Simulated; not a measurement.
The elements of this relaxed trial crystal are hidden behind letters.

```
lattice vectors (Å)
   4.5540    0.0000    0.0000
  -2.2770    3.9439    0.0000
   0.0000    0.0000    7.4912
fractional positions
X 0.6584 0.0000 0.2096
X 0.0000 0.6584 0.2096
X 0.3416 0.3416 0.2096
X 0.6584 0.0000 0.7904
X 0.0000 0.6584 0.7904
X 0.3416 0.3416 0.7904
X 0.0000 0.0000 0.5000
Z 0.0000 0.0000 0.0000
```

The calculation used DFT PBE, scalar-relativistic, plane waves, PAW. Plane waves to 420 eV, a 12×12×4 mesh through Γ for the 8-atom cell and 0.10 eV Gaussian smearing; no spin polarisation.

| Quantity | Value |
| --- | --- |
| Space group | P-62m (No. 189) |
| Conventional cell | a = 4.554 Å, c = 7.491 Å |
| Volume per atom | 16.82 Å³ |
| Density | 5.85 g/cm³ |
| Formation energy | −0.10 eV/atom |
| Gap on the 12×12×4 mesh of the 8-atom cell | 0 eV (a metal) |

Energies are uncorrected and count from the elements' standard states at the same level.

Question: X is a d-block element of period 4 and Z is a p-block element of period 2. Which elements are they?

Answer: X = Zn, Z = O, so the formula is Zn7O. Density times volume gives a mean mass of 5.85 × 16.82/1.6605 = 59.3 u per atom, and this set has 59.2 u. Among the elements that the hints allow, noble gases aside, only these give it. Zn on a site of symmetry m is surrounded by 1 O at 2.21 Å and 7 Zn at 2.60–2.69 Å; Zn on a site of symmetry -62m is surrounded by 6 Zn at 2.67 Å; O is surrounded by 6 Zn at 2.21 Å.

Symmetry constrained the relaxation, so the result can be a saddle point. Another cell of the same search, in P3m1, lies 146 meV/atom lower, so this cell isn't the stable form at this level.

Wall time of the runs with 8 atoms in the input, where recorded: PBE single point (2 runs), 52 to 60 s each; PBE cell relaxation (3 runs), 1.7 to 8.2 min each. They ran on one thread of AMD EPYC (Zen 3). Launch command: `dft run input.yaml --threads 1 --pin off --max-ram 2560MiB --backend cpu --events-out ev --progress --plain --runs-dir out`. This isn't a like-for-like benchmark. The hosts were shared, and the program was a development build.
